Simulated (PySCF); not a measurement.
Molecule: FSiH3, in a box.

```
CELL_PARAMETERS angstrom
12.00000 0.00000 0.00000
0.00000 12.00000 0.00000
0.00000 0.00000 12.00000
ATOMIC_POSITIONS crystal
F 0.41129 0.51634 0.59874
Si 0.52111 0.50116 0.52468
H 0.48685 0.48672 0.40693
H 0.58155 0.40128 0.56487
H 0.59088 0.60222 0.53752
```

Base run:

- Program: PySCF 2.14.0
- Functional: B3PW91
- Dispersion: D3
- Potentials or basis: cc-pvdz (all-electron)
- k mesh: 1 × 1 × 1
- Occupations: fixed
- Spin: no spin polarisation

Its results: gap between the frontier levels 9.63 eV.

The run is repeated on the same cell with these changes: functional from B3PW91 to r2SCANh; dispersion from D3 to D4. What comes out?

Gap between the frontier levels 9.28 eV.

Several settings changed at once, so the effect can't be laid on one alone.

Caveats: this is a molecule in a periodic box at the Γ point, so its band gap is the HOMO-LUMO gap; the basis of atomic orbitals isn't converged, which shifts pressures, moduli and gaps.

Of two timed runs behind this (inputs of 5 atoms), the shorter took 7 s of wall time and the longer 11 s, on 2 threads of Arm Neoverse V2. The hosts were shared with other jobs.
